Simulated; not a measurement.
Input

```yaml
crystal:
  lattice:
    - [-2.4920314326, 2.1389352267, 1.3169647336]
    - [2.1389352267, -2.4920314326, 1.3169647336]
    - [2.854743929, 2.854743929, -1.9636610814]
  atoms:
    - { symbol: Ir, position: [0.977477849, 0.022522151, 1.0] }
    - { symbol: Ir, position: [0.772522151, 0.227477849, 0.5] }
hamiltonian:
  xc: pbe
  pseudopotentials:
    kind: paw
    paw:
      Ir: "pseudopotentials/Ir.paw"
basis:
  ecutwfc: 420
  fft_grid_basis: typed
kpoints:
  mp_grid: { grid: [25, 25, 14], shift: [0, 0, 0] }
magnetization:
  spin_polarized: false
scf:
  occupations: { method: fermi_dirac, width: 0.1 }
```

and its output:

```
Engine: dft, x86_64-unknown-linux-gnu
Pseudopotentials: kind: paw
Pseudopotential: Ir, paw, valence charge 17, recommended cutoff 420 eV (normal) 
Functional definition: PBE
  parameter kappa = 0.804
  parameter beta = 0.06672455060314922
  exchange = pbe_x(kappa = kappa, mu = beta*pi^2/3)
  correlation = pbe_c(beta = beta)
Crystal: 2 atoms, lattice volume = 31.610 Å³
Basis set: ecut = 420 eV, 631 PW (Γ)
Bands: 21, of which v1, the nominal top of the filled ones, is band 17 counted from 1 (16 counted from 0)
Symmetry: 4 space group operations
Space group: C2/c (ITA 15), of the structure as read, at distance tolerance 3.2e-5 Å
k-points: 2288 of 8750
Non-local potential: Ir, projectors of the file, l = 0: 3, l = 1: 2, l = 2: 2, l = 3: 1
PAW form: soft (Blöchl's): semilocal exchange-correlation on the pseudo side does not see the compensation charge
PAW one-centre angular grid: Ir, 590 points (default); XC on 64 Gauss nodes
Initial density: superposition of atomic densities (neutral atoms: chi_scale 0, normalization atom), corrected by the library's trained network
Initial wavefunctions: pseudopotential atomic-orbital guess
Functional: x = pbe(κ = 0.804, μ = 0.2195149727645171), c = pbe(β = 0.06672455060314922)
SCF iter   1: F=—  HF=-23869.770446 eV  |F-HF|=—  |Δ(HF+E_count)|=         —  Δρ=1.08e-2  dr2=1.05e-2  ethr=1.77e-3  ⟨swp⟩=4.4  Hψ=182385  notcnv=0
SCF iter   2: F=—  HF=-23869.773078 eV  |F-HF|=—  |Δ(HF+E_count)|=   2.63e-3  Δρ=6.23e-3  dr2=3.67e-3  ethr=3.09e-5  ⟨swp⟩=2.2  Hψ=83169  notcnv=0
SCF iter   3: F=—  HF=-23869.774063 eV  |F-HF|=—  |Δ(HF+E_count)|=   9.85e-4  Δρ=4.88e-4  dr2=3.93e-5  ethr=1.08e-5  ⟨swp⟩=2.1  Hψ=68871  notcnv=0
SCF iter   4: F=—  HF=-23869.774065 eV  |F-HF|=—  |Δ(HF+E_count)|=   1.35e-6  Δρ=7.99e-5  dr2=9.72e-7  ethr=1.16e-7  ⟨swp⟩=2.0  Hψ=67707  notcnv=0
iter 5 did not close the SCF: its close was put off for the readings that it lacked (scf_convergence_deferred on its scf_iter line)
SCF iter   5: F=-23869.774065 eV  HF=-23869.774065 eV  |F-HF|=3.18e-8  |Δ(HF+E_count)|=   2.94e-7  Δρ=1.90e-5  dr2=4.75e-8  ethr=2.86e-9  ⟨swp⟩=2.4  Hψ=76854  notcnv=0
SCF iter   6: F=-23869.774065 eV  HF=-23869.774065 eV  |F-HF|=8.26e-10  |Δ(HF+E_count)|=   3.48e-8  Δρ=2.84e-6  dr2=1.33e-9  ethr=1.40e-10  ⟨swp⟩=1.0  Hψ=123452  notcnv=0
SCF 1 converged in 6 iterations: F = -23869.774065 eV  dr2 = 1.33e-9
SCF converged after 6 iterations
Free energy (F): -23869.774065 eV
Harris-Foulkes:  -23869.774065 eV  (|F-HF|=8.26e-10)
Internal energy: -23869.705033 eV  (E = F + TS)
E sigma→0 (E₀):  -23869.739549 eV
Entropy (-TS):   -0.069032 eV (-34.516 meV/atom)
Fermi energy:    22.151206 eV
--- Per-component energies (eV) ---
  E_band       = -266.555729
  E_kinetic    = 1243.750855
  E_local      = -2498.000194  (includes V_loc(G=0)·N_el)
  E_nonlocal   = 146.770323
  E_hartree    = 951.679535
  E_xc         = -534.449704
  E_vxc        = -598.173394  (∫ρ·V_xc dr)
  E_paw        = -18447.110150  (= ΣΔE_a)
  E_vpaw       = -464.262154  (= ΣTr[D̂ρ^β])
  E_aug_tail   = 0.000125  (compensation charges beyond the density's cutoff)
  E_ewald      = -4732.345823
  E_smearing   = -0.069032  (= −TS)
  E_closure    = 0.000000  (closes the sum)
  Σ components = -23869.774065   (vs F -23869.774065, Δ=0.00e0)
```

Command:

```sh
dft run input.yaml --threads 1 --pin off --max-ram 3584MiB --backend cpu --events-out ev --progress --plain --runs-dir out
```

On 1 thread of Intel(R) Xeon(R) Platinum 8259CL CPU @ 2.50GHz (Skylake/Cascade Lake) (shared host) this took about 110 s of wall time and 98 s of CPU time.
